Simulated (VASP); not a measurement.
Input of a VASP 6.6.1 run:

File INCAR:

```
SYSTEM = NbSeS
PREC = Accurate ; ENCUT = 520
EDIFF = 1E-6 ; ISMEAR = 0
SIGMA = 0.1 ; LREAL = .False.
LASPH = .True. ; NELM = 80
ALGO = Fast ; ISIF = 2
LWAVE = .False. ; LCHARG = .False.
LDIPOL = .True. ; IDIPOL = 3
DIPOL = 0.5 0.5 0.500 ; GGA = PE
IVDW = 12 ; NBANDS = 20
```

Contents of KPOINTS:

```
regular mesh
0
Gamma
  6 6 1
  0 0 0
```

POSCAR

```
NbSeS
1.0
    3.5621038400      0.0000000000      0.0000000000
   -1.7810519200      3.0848724164      0.0000000000
    0.0000000000      0.0000000000     32.0000000000
Nb S Se
1 1 1
Direct
    0.0000000000      0.0000000000      0.5000000000
    0.3333333333      0.6666666667      0.5522528236
    0.3333333333      0.6666666667      0.4477471764
```

Potentials or basis: VASP PAW PBE potentials, release 64 (Nb_sv, S, Se).

Run with:

```sh
$ cat potpaw_PBE.64/Nb_sv/POTCAR potpaw_PBE.64/S/POTCAR potpaw_PBE.64/Se/POTCAR > POTCAR
$ mpirun -np 1 vasp_std > vasp.out
```

(1) Estimate the dispersion energy per atom.

(2) Estimate the largest force.

(3) Estimate the band gap on the k mesh.

Answers

(1) -0.284 eV.

(2) 2.110 eV/Å.

(3) none (metal or under the smearing width).

The PBE+D3(BJ) single point behind this (3 atoms in its input) took 3.4 min (wall time) on one MPI rank of Intel Xeon Platinum 8259CL (Skylake/Cascade Lake). The host was shared with other jobs.
